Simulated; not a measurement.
Method: DFT PBE, scalar-relativistic, plane waves, PAW. Settings: cutoff 420 eV, Γ-centred meshes spaced at most about 0.3 Å⁻¹, and about 0.25 Å⁻¹ or finer for metals (2π included), Gaussian smearing. No spin polarisation.

Each guess is relaxed in cell and atoms at zero pressure, on a coarse mesh first where it starts far from rest and then on a converged one. The steps can't lower the symmetry of the start, but it can rise. Energies are static (0 K, no zero-point motion).

Two unrelaxed guesses for AlAs5:

A.

```yaml
crystal:
  lattice:
    - [0.00000, 4.02793, 4.02793]
    - [4.02793, 0.00000, 4.02793]
    - [4.02793, 4.02793, 0.00000]
  atoms:
    - { symbol: Al, position: [0.00000, 0.00000, 0.00000] }
    - { symbol: As, position: [0.37500, 0.37500, 0.87500] }
    - { symbol: As, position: [0.37500, 0.87500, 0.37500] }
    - { symbol: As, position: [0.87500, 0.37500, 0.37500] }
    - { symbol: As, position: [0.37500, 0.37500, 0.37500] }
    - { symbol: As, position: [0.75000, 0.75000, 0.75000] }
```

B.

```yaml
crystal:
  lattice:
    - [0.00000, 3.98990, 3.98990]
    - [3.98990, 0.00000, 3.98990]
    - [3.98990, 3.98990, 0.00000]
  atoms:
    - { symbol: Al, position: [0.00000, 0.00000, 0.00000] }
    - { symbol: As, position: [0.25000, 0.25000, 0.25000] }
    - { symbol: As, position: [0.12776, 0.62408, 0.62408] }
    - { symbol: As, position: [0.62408, 0.62408, 0.62408] }
    - { symbol: As, position: [0.62408, 0.62408, 0.12776] }
    - { symbol: As, position: [0.62408, 0.12776, 0.62408] }
```

Question: Which guess leads to the lower structure, and by how much?

Answer: Both fall into one structure. A: F-43m at 21.8 Å³/atom → F-43m at 20.3 Å³/atom; B: F-43m at 21.2 Å³/atom → F-43m at 20.3 Å³/atom. Conventional cell: a = 7.868 Å. Around Al lie 16 As at 3.26–3.41 Å; around As on a site of symmetry -43m lie 12 As at 3.26 Å and 4 Al at 3.41 Å; As on a site of symmetry 3m has 6 As at 2.78 Å, 3 As at 3.26 Å and 3 Al at 3.26 Å.

```cif
data_structure
_symmetry_space_group_name_H-M 'F-43m'
_symmetry_Int_Tables_number 216
_cell_length_a 7.8681
_cell_length_b 7.8681
_cell_length_c 7.8681
_cell_angle_alpha 90.000
_cell_angle_beta 90.000
_cell_angle_gamma 90.000
_cell_volume 487.10
loop_
_atom_site_label
_atom_site_type_symbol
_atom_site_symmetry_multiplicity
_atom_site_Wyckoff_symbol
_atom_site_fract_x
_atom_site_fract_y
_atom_site_fract_z
_atom_site_occupancy
Al1 Al 4 a 0.00000 0.00000 0.00000 1
As1 As 4 c 0.25000 0.25000 0.25000 1
As2 As 16 e 0.62489 0.12489 0.12489 1
```

Ends held by symmetry can be saddle points. This end isn't the lowest form computed: that has space group P-3m1 (No. 164) and lies 0.62 eV/atom below it. Even the lowest of the cells shown lies +0.54 eV/atom against the elements. Some candidate types were left out of the draw beforehand, so a known form may be missing.
